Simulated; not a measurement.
**Is this Cd₃Hg₂Te₅ stable against decomposition?**

All numbers below come from an electronic-structure code, DFT PBE, scalar-relativistic, plane waves, PAW. All cells share a 420 eV cutoff and Γ-centred k meshes spaced at most about 0.3 Å⁻¹ (about 0.25 or finer for metals, 2π included). No spin polarisation.

The zero of energy is the elements' standard structures at the same level; no fitted shifts are applied. The references include crystalline Hg.

All energies are static (0 K, no zero-point motion). For metals, differences of a few meV/atom aren't resolved. Spin–orbit coupling, which can matter for Hg and Te, is left out. The reference form of Te is held partly by dispersion forces, which this level lacks.

The competitors are the elements and 9 reference phases of this chemical system (from databases or known types, among them Cd2Hg, Cd3Hg, CdHg, CdHg2, CdHg3, CdHgTe2, CdTe, HgTe), relaxed at the same level; other known phases may be missing.

The candidate was reached from: Cd and Hg ordered on zinc blende sites.

```xyz
10
Lattice="-2.3466 2.3466 16.5663 2.3466 -2.3466 16.5663 2.3466 2.3466 -16.5663" Properties=species:S:1:pos:R:3 pbc="T T T"
Cd    0.0000    0.0000   19.8667
Cd    0.0000    0.0000   13.2659
Cd    0.0000    0.0000    0.0000
Hg    0.0000    0.0000    6.6185
Hg    0.0000    0.0000   26.5141
Te    2.3466    0.0000    4.9480
Te    0.0000    2.3466    8.2831
Te    2.3466    0.0000   11.6182
Te    0.0000    2.3466   14.9164
Te    0.0000    2.3466    1.6498
```

Q: Where does it stand against these competitors?

A: Too close to call. Its formation energy is -0.347 eV/atom. The lowest competing mixture at this composition is this:

```csv
phase,space group,source,share of atoms,ΔE_f (eV/atom)
CdTe,F-43m (No. 216),COD,0.6000,-0.464
HgTe,F-43m (No. 216),Materials Project,0.4000,-0.175
```

The mixture lies at -0.348 eV/atom, and the candidate lies level with it within the noise. The candidate matches no cell in the subsets of the Crystallography Open Database and the Materials Project at hand.
